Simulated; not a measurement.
MoOTe (Janus 1T monolayer) was relaxed with 5 functionals, cell and atoms free, the symmetry of the start kept (meshes: PBE 12×12×1, r2SCAN 12×12×1, PBEsol 12×12×1, LDA 12×12×1, HSE06 6×6×1). All values are calculated for a non-magnetic cell, which may be hypothetical.

The LDA result:
```yaml
crystal:
  lattice:
    - [3.15136, 0.00000, 0.00000]
    - [-1.57568, 2.72916, 0.00000]
    - [0.00000, 0.00000, 29.97316]
  atoms:
    - { symbol: Mo, position: [0.00000, 0.00000, 0.31246] }
    - { symbol: O, position: [0.33333, 0.66667, 0.34333] }
    - { symbol: Te, position: [0.66667, 0.33333, 0.24502] }
```
Periodic in the plane only; c spans the vacuum.

In-plane lattice: a = 3.151 Å, b = 3.151 Å, γ = 120.0°; thickness between the outer nuclei 2.95 Å. Around Mo lie 3 O at 2.04 Å and 3 Te at 2.72 Å; around O lie 3 Mo at 2.04 Å; around Te lie 3 Mo at 2.72 Å and 6 Te at 3.15 Å.

Question: How does the cell change with HSE06?

Answer: a = 3.197 Å; the area differs by +2.9 % from LDA's. Mo has 3 O at 2.05 Å and 3 Te at 2.72 Å; O has 3 Mo at 2.05 Å; Te has 3 Mo at 2.72 Å and 6 Te at 3.20 Å.

Question: How does the cell change with r2SCAN?

Answer: a = 3.229 Å; the area differs by +5.0 % from LDA's. Around Mo lie 3 O at 2.07 Å and 3 Te at 2.74 Å; around O lie 3 Mo at 2.07 Å; around Te lie 3 Mo at 2.74 Å and 6 Te at 3.23 Å.

Question: Held at the r2SCAN cell, what mean stress do LDA and PBE find, and does its sign point to their own minimum?

Answer: Not in every case. LDA -4.29 N/m, and its relaxed area is -4.7 % from r2SCAN's; PBE +0.83 N/m, and its relaxed area is -0.4 % from r2SCAN's. Compression counts positive, so a positive stress asks for a larger cell. For PBE the signs differ: the stress is read with the atoms held, and they move too when that functional relaxes the cell.

The cell is metallic with PBE, r2SCAN, PBEsol, LDA, HSE06, and these meshes limit the relaxed cells of a metal.

Timing: 7 timed runs behind this (inputs of 3 atoms) took 6 s to 3.5 min of wall time each (median 11 s), on 2 threads of AMD EPYC 7R13 (Zen 3), plus one NVIDIA H100 GPU for 5 of the runs. For example: LDA single point, 6 s on 2 threads; r2SCAN relaxation, 9.7 s on one NVIDIA H100 GPU, with 2 threads; PBE relaxation, 28 s on one NVIDIA H100 GPU, with 2 threads; HSE06 relaxation, 3.5 min on one NVIDIA H100 GPU, with 2 threads. This isn't a like-for-like benchmark. The hosts were shared, so the times are rough. The program was a development build.
